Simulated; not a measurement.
# Si2As3: from a guess to a relaxed structure

All numbers below come from DFT PBE, scalar-relativistic, plane waves, PAW. Cutoff 420 eV, Gaussian smearing, Γ-centred meshes. Cell and atoms relax first on a coarse mesh, the cell is then made exact in the group found at 0.06 to 0.08 Å, and last on a converged mesh; the steps can't lower the symmetry of their start. No spin polarisation.

The guess for Si2As3 was proposed by analogy with related compounds (P-3m1, No. 164). Its size is a guess.

```
Si As
1.0
     3.69000    0.00000    0.00000
    -1.84500    3.19563    0.00000
     0.00000    0.00000   18.94000
Si As
4 6
Direct
  0.00000 0.00000 0.75700
  0.00000 0.00000 0.63250
  0.00000 0.00000 0.24300
  0.00000 0.00000 0.36750
  0.33333 0.66667 0.03700
  0.66667 0.33333 0.96300
  0.33333 0.66667 0.81500
  0.33333 0.66667 0.57400
  0.66667 0.33333 0.18500
  0.66667 0.33333 0.42600
```

The zero of energy is the elements' standard structures at the same level; no fitted shifts are applied.

Q: What does it relax into?

A: The symmetry stays P-3m1 (No. 164). The volume per atom grows by 19.3 %, from 22.3 to 26.6 Å³. The shortest distance stays 2.36 Å (Si–Si). The ratio c/a of the conventional cell changes by a factor of 1.20. Conventional cell: a = 3.680 Å, c = 22.716 Å. Around Si on its first site lie 1 Si at 2.36 Å and 3 As at 2.40 Å; Si on its second site is surrounded by 1 Si at 2.36 Å and 3 As at 2.40 Å; around As on its first site lie 3 As at 2.53 Å; As on its second site is surrounded by 3 Si at 2.40 Å; around As on its third site lie 3 Si at 2.40 Å.

```yaml
crystal:
  lattice:
    - [3.67991, 0.00000, 0.00000]
    - [-1.83995, 3.18689, 0.00000]
    - [0.00000, 0.00000, 22.71643]
  atoms:
    - { symbol: Si, position: [0.00000, 0.00000, 0.74629] }
    - { symbol: Si, position: [0.00000, 0.00000, 0.64222] }
    - { symbol: Si, position: [0.00000, 0.00000, 0.25371] }
    - { symbol: Si, position: [0.00000, 0.00000, 0.35778] }
    - { symbol: As, position: [0.33333, 0.66667, 0.03019] }
    - { symbol: As, position: [0.66667, 0.33333, 0.96981] }
    - { symbol: As, position: [0.33333, 0.66667, 0.79499] }
    - { symbol: As, position: [0.33333, 0.66667, 0.59354] }
    - { symbol: As, position: [0.66667, 0.33333, 0.20501] }
    - { symbol: As, position: [0.66667, 0.33333, 0.40646] }
```

Q: How does it come out in energy, and is it a metal?

A: The energy over the elements is −0.062 eV/atom and the gap on the 12×12×2 mesh of the 10-atom cell is 1.00 eV.

Whether it is stable depends on the other phases of the system, which aren't compared here.

The last run used Gaussian smearing of 0.02 eV. Weakly bound directions are ill-defined at this level, which has no dispersion term. Kohn–Sham gaps at this level usually fall short of measured ones. The reference form of As is held partly by dispersion forces, which this level lacks. A later test with randomly moved atoms came back to the same energy, though modes that don't fit the test's cell weren't probed.

Time and hardware: 3 of the runs behind this (PBE cell relaxation; inputs of 10 atoms) needed 50 s to 13 min of wall time each, on one thread of Intel Xeon at 2.5 GHz (Skylake/Cascade Lake). Launch command: `dft run input.yaml --threads 1 --pin off --max-ram 2560MiB --backend cpu --events-out ev --progress --plain --runs-dir out`. The hosts were shared, so the times are rough. The program was a development build.
